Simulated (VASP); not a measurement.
A run of VASP 6.6.1 is set up as follows.

File INCAR:

```
SYSTEM = SrHfO3
ALGO = Normal
EDIFF = 1E-6
ENCUT = 520
GGA = PS
ISIF = 2
ISMEAR = 0
LASPH = .True.
LCHARG = .False.
LREAL = .False.
LWAVE = .False.
NBANDS = 27
NELM = 100
PREC = Accurate
SIGMA = 0.02
```

The input KPOINTS:

```
k-points
0
Gamma
  6 6 6
  0 0 0
```

Contents of POSCAR:

```
SrHfO3
1.0
    4.1057879898      0.0000000000      0.0000000000
    0.0000000000      4.1057879898      0.0000000000
    0.0000000000      0.0000000000      4.1057879898
Sr Hf O
1 1 3
Direct
    0.0000000000      0.0000000000      0.0000000000
    0.5000000000      0.5000000000      0.5000000000
    0.5000000000      0.5000000000      0.0000000000
    0.5000000000      0.0000000000      0.5000000000
    0.0000000000      0.5000000000      0.5000000000
```

Potentials or basis: VASP PAW PBE potentials, release 64 (Sr_sv, Hf_pv, O).

The run is started by

```bash
$ cat potpaw_PBE.64/Sr_sv/POTCAR potpaw_PBE.64/Hf_pv/POTCAR potpaw_PBE.64/O/POTCAR > POTCAR
$ mpirun -np 1 vasp_std > vasp.out
```

Problem. What does it give for the pressure?

Solution. -1.3 GPa.

Problem. Predict the band gap on the k mesh.

Solution. 3.67 eV, indirect (least direct gap 3.97 eV).

Caveat: the PAW data sets were made with another functional, which shifts forces and pressure a little; spin-orbit coupling is left out, which moves the levels of the heavy elements. A k mesh can miss the band edges.

Time and hardware: the PBEsol single point behind this (5 atoms in its input) needed 18 s on one MPI rank of Intel Xeon Platinum 8488C (Sapphire Rapids). The host was shared, so the time is rough.
